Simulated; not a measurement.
**N started in the widest void in wurtzite ZnO, 97 atoms, charge −1**

The calculation used an electronic-structure code, DFT, PBEsol, PAW, plane waves.

Command:

```sh
dft run in.yaml --threads 8 --pin off --max-ram 118750MiB --runs-dir r --events-out ev --progress --plain --backend cuda --devices 0, --max-vram 170GiB
```

The input less its lattice and atoms:

```yaml
crystal:
  symmetry: { detect: false }
kpoints:
  mp_grid: { grid: [1, 1, 1], shift: [0.25, 0.25, 0.25] }
hamiltonian:
  xc: pbesol
total_charge: -1
scf:
  occupations: { method: fermi_dirac, width: 0.01 }
relax:
  f_tol: 0.03
  max_steps: 80
  escape_saddle: false
  adjacent_minimum: "off"
output:
  forces: true
  eigenvalues: true
  populations: true
  charged_corrections: { epsilon: 8.3 }
```

Start:

```xyz
97
Lattice="9.6898 0.0000 0.0000 0.0000 11.1888 0.0000 0.0000 0.0000 10.4290" Properties=species:S:1:pos:R:3 pbc="T T T"
Zn    1.6144    0.9156    2.6144
Zn    1.6214    0.9470    7.8109
Zn    0.0101    3.7365    2.6026
Zn    9.6882    3.7283    7.8234
Zn    4.8429    0.9072    2.5846
Zn    4.8284    0.9504    7.7901
Zn    3.2258    3.7371    2.5592
Zn    3.2468    3.7300    7.8272
Zn    1.6320    6.5327    2.5910
Zn    1.6082    6.5313    7.7921
Zn    9.6776    9.3408    2.6137
Zn    9.6840    9.3139    7.8200
Zn    8.0866    0.9309    2.5730
Zn    8.0897    0.9027    7.8608
Zn    6.4712    3.6876    2.5663
Zn    6.4663    3.7347    7.8151
Zn    4.8560    6.5651    2.6111
Zn    4.7793    6.5178    7.8462
Zn    3.2035    9.3236    2.5959
Zn    3.2191    9.3257    7.8061
Zn    8.0826    6.5375    2.5721
Zn    8.0841    6.5094    7.8399
Zn    6.4895    9.3295    2.5950
Zn    6.4424    9.3282    7.7925
Zn    9.6873    1.8917    5.2251
Zn    0.0313    1.8440   10.4016
Zn    3.1970    1.8571    5.2289
Zn    3.2541    1.8299   10.4137
Zn    1.6215    4.6626    5.1795
Zn    1.6429    4.6770   10.4167
Zn    9.6555    7.4542    5.2037
Zn    0.0186    7.4442   10.3980
Zn    6.4359    1.8845    5.1895
Zn    6.4745    1.8713    0.0220
Zn    4.8815    4.6538    5.2043
Zn    4.8477    4.6754   10.3763
Zn    3.2500    7.4815    5.2229
Zn    3.2505    7.4616    0.0077
Zn    1.6216   10.2513    5.2012
Zn    1.6315   10.2808    0.0055
Zn    8.0781    4.6722    5.2211
Zn    8.0738    4.6548   10.3908
Zn    6.4539    7.4487    5.2021
Zn    6.4779    7.4703    0.0161
Zn    4.8527   10.2474    5.2337
Zn    4.8298   10.2308   10.4119
Zn    8.0661   10.1989    5.1925
Zn    8.0450   10.2702    0.0081
O     0.0023    1.8891    1.9479
O     0.0138    1.8530    7.1733
O     3.2370    1.8577    1.9703
O     3.2106    1.8892    7.1789
O     1.6303    4.6620    1.9125
O     1.6585    4.6610    7.2119
O     9.6680    7.4397    1.9802
O     9.6803    7.4288    7.1424
O     6.4977    1.8702    1.9745
O     6.4373    1.8942    7.1828
O     4.8347    4.6540    1.9816
O     4.8909    4.6819    7.1825
O     3.2020    7.4613    1.9736
O     3.1999    7.4733    7.1530
O     1.6238   10.2557    1.9920
O     1.6520   10.2673    7.1776
O     8.0889    4.6288    1.9627
O     8.0503    4.6647    7.1879
O     6.4288    7.4654    1.9635
O     6.4699    7.4564    7.1663
O     4.8654   10.2638    1.9934
O     4.8631   10.2716    7.1526
O     8.1041   10.2409    1.9477
O     8.0449   10.2538    7.1437
O     1.5983    0.8951    4.5701
O     1.6072    0.9283    9.8039
O     0.0071    3.7096    4.5946
O     0.0039    3.7139    9.7659
O     4.8453    0.9221    4.5627
O     4.8397    0.9005    9.8193
O     3.2199    3.7234    4.5958
O     3.2482    3.7242    9.7753
O     1.5807    6.5295    4.5839
O     1.6292    6.5254    9.8089
O     0.0130    9.3159    4.5717
O     9.6897    9.3443    9.7597
O     8.0710    0.9391    4.5646
O     8.0517    0.9051    9.7957
O     6.4917    3.7088    4.6013
O     6.4835    3.7200    9.8016
O     4.8446    6.5269    4.5690
O     4.8630    6.5252    9.8353
O     3.2153    9.3164    4.6042
O     3.2556    9.3331    9.8106
O     8.0502    6.5395    4.5747
O     8.0712    6.5233    9.7845
O     6.4786    9.2971    4.5871
O     6.4495    9.3407    9.7917
N     6.4544    5.5795    6.1480
```

Steps:

| step | energy less the first (eV) | largest force component (eV/Å) |
| --- | --- | --- |
| start | 0.000 | 2.252 |
| 1 | -1.236 | 1.557 |
| 2 | -2.469 | 0.488 |
| 3 | -2.600 | 0.528 |
| 4 | -2.782 | 1.040 |
| 5 | -3.028 | 0.754 |
| 6 | -3.254 | 0.772 |
| 7 | -3.465 | 0.692 |
| 8 | -3.731 | 0.865 |
| 9 | -3.986 | 0.369 |
| 10 | -4.166 | 0.384 |
| 11 | -4.221 | 0.332 |
| 12 | -4.258 | 0.270 |
| 13 | -4.283 | 0.133 |
| 14 | -4.298 | 0.048 |
| 15 | -4.300 | 0.026 |

End:

```xyz
97
Lattice="9.6898 0.0000 0.0000 0.0000 11.1888 0.0000 0.0000 0.0000 10.4290" Properties=species:S:1:pos:R:3 pbc="T T T"
Zn    1.6370    0.9578    2.6288
Zn    1.5192    0.7889    7.8682
Zn    0.0173    3.7579    2.6190
Zn    0.0607    3.7044    7.8260
Zn    4.8688    0.9614    2.6266
Zn    4.8686    1.0693    7.7616
Zn    3.2672    3.7561    2.5542
Zn    2.9242    3.5033    7.9484
Zn    1.6334    6.5664    2.6150
Zn    1.6424    6.5457    7.7937
Zn    0.0123    9.3391    2.6079
Zn    9.6785    9.2597    7.8262
Zn    8.0884    0.9548    2.6116
Zn    8.1359    0.8855    7.8348
Zn    6.4925    3.7408    2.5011
Zn    6.6460    3.7249    7.7918
Zn    4.8579    6.5682    2.4826
Zn    4.8365    6.5145    7.7961
Zn    3.2546    9.3522    2.6098
Zn    3.2690    9.3746    7.7993
Zn    8.0771    6.5512    2.5934
Zn    8.0438    6.5241    7.7654
Zn    6.4675    9.3465    2.5987
Zn    6.4586    9.3754    7.8018
Zn    0.0334    1.8903    5.2109
Zn    0.0081    1.8818    0.0277
Zn    3.2752    1.9658    5.2687
Zn    3.2382    1.8348    0.0123
Zn    1.6854    4.6838    5.1893
Zn    1.5978    4.7100    0.0351
Zn    0.0079    7.4732    5.2031
Zn    9.6825    7.4578   10.4197
Zn    6.4934    1.9217    5.2211
Zn    6.4748    1.8658   10.3887
Zn    4.9556    4.7628    5.0535
Zn    4.8571    4.6632   10.3219
Zn    3.2668    7.4948    5.2054
Zn    3.2207    7.4962   10.3902
Zn    1.6324   10.2972    5.2059
Zn    1.6175   10.2437    0.0232
Zn    8.0900    4.6768    5.1923
Zn    8.0962    4.6900   10.3946
Zn    6.4509    7.4917    5.2023
Zn    6.4663    7.4857   10.3721
Zn    4.8636   10.3114    5.2151
Zn    4.8556   10.2978   10.4081
Zn    8.0962   10.2816    5.2055
Zn    8.0848   10.2607    0.0090
O     0.0195    1.8914    1.9926
O     0.0235    1.8541    7.1872
O     3.2507    1.8735    1.9765
O     3.0856    1.6516    7.1983
O     1.6289    4.7012    1.9930
O     1.6270    4.6886    7.1647
O     0.0122    7.4786    1.9639
O     0.0063    7.4299    7.1698
O     6.4790    1.8582    1.9320
O     6.5912    1.8220    7.1807
O     4.8747    4.6878    1.8902
O     4.5875    3.6005    7.1173
O     3.2171    7.5064    1.9314
O     3.2384    7.5131    7.1799
O     1.6274   10.2792    1.9897
O     1.5870   10.1680    7.1718
O     8.1188    4.6975    1.9335
O     8.2549    4.6871    7.1447
O     6.4958    7.5016    1.9167
O     6.4765    7.5343    7.1693
O     4.8595   10.2901    1.9593
O     4.8658   10.3273    7.1853
O     8.0927   10.2767    1.9776
O     8.1127   10.2354    7.1772
O     1.6581    0.9741    4.5881
O     1.6023    0.9205    9.8335
O     0.0515    3.7561    4.5800
O     0.0234    3.7340    9.7998
O     4.8692    0.9892    4.5924
O     4.8532    0.9644    9.7583
O     3.2951    3.7879    4.5137
O     3.1838    3.7232    9.8748
O     1.6396    6.5621    4.5829
O     1.6119    6.5457    9.7739
O     0.0206    9.3419    4.5746
O     0.0048    9.3248    9.8022
O     8.1103    0.9537    4.5758
O     8.1068    0.9317    9.8076
O     6.5485    3.7192    4.4469
O     6.5002    3.7320    9.7745
O     4.8533    6.6527    4.4309
O     4.8338    6.5616    9.7916
O     3.2515    9.3722    4.5776
O     3.2399    9.3644    9.7808
O     8.0760    6.5556    4.5619
O     8.0763    6.5447    9.7534
O     6.4746    9.3714    4.5675
O     6.4673    9.3613    9.7821
N     5.3153    4.8885    6.9442
```

The run converged.

Time: 17 s of wall time on one NVIDIA GB200 with 8 processor threads, on a host shared with other runs; peak host memory 2 GiB.

Q: How much energy did the relaxation gain, and which atom moved most?

A: 4.30 eV in 15 steps, from a start with small random displacements (neighbours that lie too close to an added atom are first pushed off); atom 97 (N) moved 1.55 Å, the median atom 0.06 Å (drift of the whole cell removed).

The run had no spin, and a state with a moment may lie lower. The one k point has no symmetry partners, which can distort the end along one axis.
